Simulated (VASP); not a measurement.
Crystal: PrN.

```
CELL_PARAMETERS angstrom
3.05587 0.00000 0.00000
0.00000 3.05587 0.00000
0.00000 0.00000 3.05587
ATOMIC_POSITIONS crystal
Pr 0.00000 0.00000 0.00000
N 0.50000 0.50000 0.50000
```

The cell comes from a database or a generator and needn't be the stable form of this composition.

Base run:

* Program: VASP 6.6.1
* Functional: PBE
* Potentials or basis: VASP PAW PBE potentials, release 64 (Pr, N)
* Cutoff: 520 eV
* k mesh: 6 × 6 × 6
* Occupations: gaussian, width 0.05 eV
* Spin: no spin polarisation

Its results: band gap on the k mesh none (metal or under the smearing width); pressure -8.1 GPa.

Q: The run is repeated on the same cell with these changes: spin from no spin polarisation to collinear spin, ferromagnetic start; further incar settings from ALGO = Normal; EDIFF = 1e-07; NBANDS = 16 to ALGO = Normal; EDIFF = 1e-06. What comes out?

A: Band gap on the k mesh none (metal or under the smearing width); pressure -1.6 GPa; net moment 1.93 μB per cell; site moments Pr +1.89; N -0.18 μB.

Caveats: without U or exact exchange the f levels are misplaced, which can close gaps and shift moments and volumes; the magnetic or orbital state may not be the lowest (some runs); spin-orbit coupling is left out, which moves the levels of the heavy elements (some runs).

Time and hardware: of two timed runs behind this (PBE single point; inputs of 2 atoms), the shorter took 8.6 s of wall time and the longer 21 s, on one MPI rank of Intel Xeon 6975P-C (Granite Rapids). Launch command: `mpirun -np 1 vasp_std > vasp.out`. The hosts were shared with other jobs, which can slow a run.
